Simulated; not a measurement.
A relaxed cell of SrZr5O is given with its symmetry left out. The cell was found from a structure generator's guess, not taken from experiment.

The calculation used DFT PBE, scalar-relativistic, plane waves, PAW. Cutoff 420 eV, Γ-centred mesh, Gaussian smearing, no spin polarisation.

```xyz
7
Lattice="2.5587 -4.5472 0.0000 2.5587 4.5472 0.0000 0.0000 0.0000 6.6122" Properties=species:S:1:pos:R:3 pbc="T T T"
Sr    2.5587    0.0000    0.0000
Zr    2.5587    3.0790    4.8872
Zr    2.5587   -3.0790    4.8872
Zr    2.5587    3.0790    1.7250
Zr    2.5587   -3.0790    1.7250
Zr    2.5587    0.0000    3.3061
O     0.0000    0.0000    0.0000
```

Formation energies are uncorrected and refer to the elements' standard structures at the same level (O₂ as a molecule).

Question: What space group does it have?

Answer: Cmmm (No. 65). Conventional cell: a = 5.117 Å, b = 9.094 Å, c = 6.612 Å. Sr is surrounded by 2 O at 2.56 Å and 14 Zr at 3.31–3.53 Å; Zr on a site of symmetry m is surrounded by 1 O at 2.27 Å, 4 Zr at 2.94–3.16 Å, 4 Zr at 3.35–3.46 Å and 3 Sr at 3.42–3.53 Å; Zr on a site of symmetry mmm has 2 Sr at 3.31 Å and 12 Zr at 3.35–3.46 Å; around O lie 4 Zr at 2.27 Å and 2 Sr at 2.56 Å.

Question: How far does it lie from the elements in energy?

Answer: −0.55 eV/atom.

Question: Is it a metal?

Answer: Yes, bands cross the Fermi level on the 8×8×6 mesh.

The last run used an 8×8×6 mesh (in the run's order of axes) for its 7-atom cell and Gaussian smearing of 0.10 eV. A structure relaxed within its symmetry needn't be a true minimum. Another cell of the same search, in P4/nmm, lies 122 meV/atom lower, so this cell isn't the stable form at this level.

Wall times, where recorded: PBE single point (7 atoms), 61 s; PBE cell relaxation (3 runs, 7 to 14 atoms), 2.3 to 21 min each. They ran on one thread of Intel Xeon at 2.5 GHz (Skylake/Cascade Lake). Launch command: `dft run input.yaml --threads 1 --pin off --max-ram 2560MiB --backend cpu --events-out ev --progress --plain --runs-dir out`. This isn't a like-for-like benchmark. The hosts were shared, so the times are rough. The program was a development build.
